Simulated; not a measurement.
# Zr started on an Al site next to a Zn vacancy in spinel ZnAl2O4, 13 atoms, charge 0

A calculation with the program (PAW, plane waves); the settings stand in the input.

Input:

```yaml
crystal:
  lattice:
    - [0.000000, 4.045403, 4.045403]
    - [4.045403, 0.000000, 4.045403]
    - [4.045403, 4.045403, 0.000000]
  atoms:
    - { symbol: Zn, position: [0.875958, 0.878509, 0.874061] }
    - { symbol: Zr, position: [0.504756, 0.503062, 0.489808], spin: 0.375 }
    - { symbol: Al, position: [0.505767, 0.512734, 0.996660] }
    - { symbol: Al, position: [0.497289, 0.999768, 0.494480] }
    - { symbol: Al, position: [0.007239, 0.497673, 0.496073] }
    - { symbol: O, position: [0.260798, 0.281944, 0.264096], spin: 0.375 }
    - { symbol: O, position: [0.273182, 0.248391, 0.706009], spin: 0.375 }
    - { symbol: O, position: [0.268689, 0.713271, 0.252279], spin: 0.375 }
    - { symbol: O, position: [0.696375, 0.273296, 0.265720], spin: 0.375 }
    - { symbol: O, position: [0.728183, 0.742776, 0.288805], spin: 0.375 }
    - { symbol: O, position: [0.728255, 0.735546, 0.740926] }
    - { symbol: O, position: [0.721886, 0.295130, 0.743621], spin: 0.375 }
    - { symbol: O, position: [0.288819, 0.753302, 0.734472], spin: 0.375 }
kpoints:
  mp_grid: { grid: [2, 2, 2], shift: [0.5, 0.5, 0.5] }
basis: { ecutwfc: 800 }
hamiltonian:
  xc: pbesol
magnetization:
  spin_polarized: true
scf:
  occupations: { method: fermi_dirac, width: 0.01 }
  max_iter: 50
  n_extra_bands: 0
output:
  forces: true
  eigenvalues: true
  stress: true
```

Launch command:

```sh
dft run in.yaml --threads 8 --pin off --max-ram 13300MiB --runs-dir r --events-out ev --progress --plain
```

The output:

```
Error: inconsistent input (scf.n_extra_bands): n_bands = 41 cannot host the net starting moment |Σ_I m_I| = 3.0000 μB: with N_el = 81 the majority spin channel must hold (N_el + |M|)/2 = 42.0000 electrons at no more than one per band — at least 42 bands (41 bands cap the reachable moment at 2·n_bands − N_el = 1.0000 μB); raise scf.n_extra_bands until at least 42 bands are solved (omitted, it auto-
```

The input was rejected before any iteration.

Run time: the PBEsol single point behind this (13 atoms in its input) lasted 0.1 s of wall time on 8 threads of Arm Neoverse V2. The machine was shared, and the program was a development build.
